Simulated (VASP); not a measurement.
**From VASP inputs to the unnamed code: MgTe (rocksalt)**

INCAR

```
LSORBIT = .TRUE.
LASPH = .TRUE.
NSW = 0
GGA_COMPAT = .FALSE.
IBRION = -1
ENCUT = 520
GGA = PE
LWAVE = .FALSE.
LREAL = .FALSE.
ISIF = 2
LCHARG = .FALSE.
MAGMOM = 0.0 0.0 0.0 0.0 0.0 0.0
EDIFF = 1E-7
NBANDS = 19
NELM = 120
ISMEAR = -1
PREC = Accurate
SIGMA = 0.02
```

KPOINTS

```
KPOINTS created by Atomic Simulation Environment
0
Gamma
8 8 8
0 0 0
```

KPOINTS_OPT

```
special points
7
Reciprocal
0.0000000000 0.0000000000 0.0000000000 1
0.5000000000 0.0000000000 0.5000000000 1
0.5000000000 0.2500000000 0.7500000000 1
0.3750000000 0.3750000000 0.7500000000 1
0.5000000000 0.5000000000 0.5000000000 1
0.6250000000 0.2500000000 0.6250000000 1
0.0750000000 0.0750000000 0.1500000000 1
```

POSCAR

```
Mg Te
 1.0000000000000000
    -0.0000000000000000    2.9754042771491207    2.9754042771491207
     2.9754042771491207   -0.0000000000000000    2.9754042771491207
     2.9754042771491207    2.9754042771491207    0.0000000000000000
 Mg  Te
   1   1
Cartesian
 -0.0000000000000000 -0.0000000000000000  0.0000000000000000
  2.9754042771491203  2.9754042771491203  2.9754042771491203
```

VASP ran with the recommended PBE PAW datasets (8 valence electrons in the cell).

**Question.** Write an unnamed-code input for this cell and level of theory.

**Answer.** 

```yaml
crystal:
  lattice:
    - [0.0, 2.9754042771, 2.9754042771]
    - [2.9754042771, 0.0, 2.9754042771]
    - [2.9754042771, 2.9754042771, 0.0]
  atoms:
    - { symbol: Mg, position: [0.0, 0.0, 0.0] }
    - { symbol: Te, position: [0.5, 0.5, 0.5] }
kpoints:
  mp_grid: { grid: [8, 8, 8] }
  band_path:
    path:
      - [0.0, 0.0, 0.0]
      - [0.5, 0.0, 0.5]
      - [0.5, 0.25, 0.75]
      - [0.375, 0.375, 0.75]
      - [0.5, 0.5, 0.5]
      - [0.625, 0.25, 0.625]
      - [0.075, 0.075, 0.15]
    npoints: 1
hamiltonian:
  xc: pbe
scf:
  occupations: { method: fermi_dirac, width: 0.02 }
  n_extra_bands: 8
magnetization:
  noncollinear: true
  spin_orbit: true
output:
  forces: true
  stress: true
  eigenvalues: true
```

Other inputs would serve too.

|  | VASP | unnamed code |
| --- | --- | --- |
| gap between bands v and c | 0.15 eV | 0.17 eV |
| least direct gap | 1.89 eV | 1.90 eV |

Datasets and cutoffs are each program's own. VASP's cell holds 8 valence electrons and the unnamed code's 26.

Run time: the VASP run behind this (2 atoms in its input) took 75 s of wall time on one MPI rank of Intel Xeon Platinum 8488C. Command: `mpirun -np 1 vasp_ncl`. The host was shared, so the time is rough.
